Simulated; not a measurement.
## Calculated O-17 NMR of the central transition for BeH₂O₂

Cell: a structure deposited in the COD whose atoms were relaxed with PBE, the cell held.

Space group P2_12_12_1 (No. 19); a = 4.5328, b = 4.6252, c = 7.0379 Å.

```csv
site,Wyckoff,site symmetry,x,y,z
Be,4a,1,0.0426,0.6922,0.6260
H5,4a,1,0.2762,0.0901,0.5793
H9,4a,1,0.3530,0.4107,0.7850
O13,4a,1,0.1715,0.1142,0.0565
O17,4a,1,0.1561,0.3937,0.7258
```

One atom of each set is listed.

All values are calculated (DFT, PBE, plane waves and PAW (field gradients read without the response of the frozen cores, which leaves them typically 4 to 6 % off), scalar-relativistic, 420 eV cutoff, Γ-centred 5×5×3 k-points, Fermi–Dirac smearing 0.02 eV), not measured.

O-17 has I = 5/2 and Q = -25.58 mb (Pyykkö 2018); at 28.2 T its Larmor frequency is ν₀ = 162.8 MHz. Only the quadrupole interaction is simulated: positions count from each site's isotropic chemical shift, and J coupling is left out, as are shift anisotropy and dipolar coupling, which fast spinning averages.

Q: Give C_Q, η, the quadrupolar product P_Q = |C_Q|(1 + η²/3)^½, the second-order isotropic shift and the breadth of the pattern (fast magic-angle spinning) for each O site.

A: 

```tsv
site	first shell	C_Q (MHz)	η	P_Q (MHz)	δ_QIS (ppm)	breadth (kHz)
O13	1 H at 0.99 Å, 2 Be at 1.65 Å; also 1 H at 1.83 Å	-6.32	0.54	6.62	-9.90	3.74
O17	1 H at 0.99 Å, 2 Be at 1.63–1.66 Å; also 1 H at 1.83 Å	-6.26	0.50	6.52	-9.61	3.63
```

δ_QIS = −(ν_Q²/30ν₀²)[I(I+1) − 3/4](1 + η²/3) × 10⁶ ppm with ν_Q = 3|C_Q|/[2I(2I−1)]; it falls as 1/B₀² in ppm, and the breadth as 1/B₀ in kHz.

At O13 and O17 V_zz points along its shortest bond, to H (within 4°) in each case.

Hardware: 1 thread of Intel Xeon Platinum 8488C (Sapphire Rapids) (x86_64; 48 cores open to the job, memory cap 2.5 GiB, no GPU), a shared host with a load of 0.4 a core. Wall time 13 s, CPU time 12 s, peak memory 0.49 GiB.
